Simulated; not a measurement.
Computed with DFT PBE, scalar-relativistic, plane waves, PAW. All cells share a 420 eV cutoff and Γ-centred k meshes spaced at most about 0.3 Å⁻¹ (about 0.25 or finer for metals, 2π included). No spin polarisation.

These are static total energies at zero pressure.

**Question.** Which of these relaxed structures of Zn2CdO3 is the lowest in energy?
A.

```
Zn Cd O
1.0
     3.35849    0.00000    0.00000
    -1.67924    2.90854    0.00000
     0.00000    0.00000    8.41730
Zn Cd O
2 1 3
Direct
  0.66667 0.33333 0.34546
  0.33333 0.66667 0.65630
  0.00000 0.00000 0.00658
  0.00000 0.00000 0.27055
  0.66667 0.33333 0.58147
  0.33333 0.66667 0.88965
```

B.

```
Zn Cd O
1.0
     3.15400    0.00000    0.00000
    -1.57700    2.73145    0.00000
     0.00000    0.00000    7.81706
Zn Cd O
2 1 3
Direct
  0.33333 0.66667 0.34355
  0.66667 0.33333 0.65645
  0.00000 0.00000 0.00000
  0.33333 0.66667 0.80881
  0.66667 0.33333 0.19119
  0.00000 0.00000 0.50000
```

C.

```
Zn Cd O
1.0
    -1.60544    1.60544    6.65850
     1.60544   -1.60544    6.65850
     1.60544    1.60544   -6.65850
Zn Cd O
2 1 3
Direct
  0.67101 0.67101 0.00000
  0.32899 0.32899 0.00000
  0.00000 0.00000 0.00000
  0.50000 0.50000 0.00000
  0.82515 0.82515 0.00000
  0.17485 0.17485 0.00000
```

**Answer.** A. The next of these, B, lies 85 meV/atom higher. Forms: A P3m1; B P-3m1; C I4/mmm. Counting O atoms around Cd and Zn (those within 1.25 times the shortest such distance or 1.15 times the sum of covalent radii; a plus sign parts nearer from farther groups): A has Zn 4, Cd 4; B has Zn 6, Cd 6; C has Zn 1+5, Cd 6. All come from invented guesses.

Cells relaxed within their symmetry can be saddle points. Some candidate types were left out of the draw beforehand, so a known form may be missing.
